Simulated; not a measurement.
## Electrostatic potentials at the O nuclei in ZrO₂ under strain

Cell: a COD entry, relaxed with PBE at fixed cell and then changed (z stretched by 3 %, ions relaxed).

```xyz
12
Lattice="5.2600 0.0000 0.0000 0.0000 5.0680 0.0000 0.0000 0.0000 5.2293" Properties=species:S:1:pos:R:3 pbc="T T T"
Zr    5.0976    3.7183    3.9234
Zr    0.1624    1.3497    1.3088
Zr    2.4676    1.3497    3.9234
Zr    2.7924    3.7183    1.3088
O     3.3448    4.7371    4.6839
O     1.9152    0.3309    2.0693
O     0.7148    0.3309    4.6839
O     4.5452    4.7371    2.0693
O     4.0584    2.3501   -0.0103
O     1.2016    2.7179    2.6043
O     1.4284    2.7179   -0.0103
O     3.8316    2.3501    2.6043
```

Atom numbers follow the list; atoms alike are taken as one site, whose name carries the number of the first.

Method: Kohn–Sham DFT, PBE, plane waves and PAW, scalar-relativistic, 420 eV cutoff, Γ-centred 6×6×6 k-points, Fermi–Dirac smearing 0.02 eV.

The potential at a nucleus is that of all electrons and the other nuclei. A higher potential binds the core electrons more strongly, so differences between sites of one element are the initial-state part of core-level shifts.

Problem. Rank the O sites by the potential at the nucleus, lowest first, and give each against the lowest.
A. atom 9: 4 Zr at 2.15–2.28 Å
B. atom 5: 3 Zr at 2.04–2.19 Å; also 1 Zr at 3.25 Å

Solution. B (0.00 V), A (0.41 V).

Cost: the run behind this (12 atoms in its input) took 18 s of wall time on 4 threads of AMD EPYC 9R45 (Zen 5), with a peak memory of 0.91 GiB. Launch command: `dft run input.yaml --threads 4 --pin off --max-ram 8192MiB --backend cpu --events-out ev --progress --plain --runs-dir out`. The host was shared with other jobs. The program was a development build.
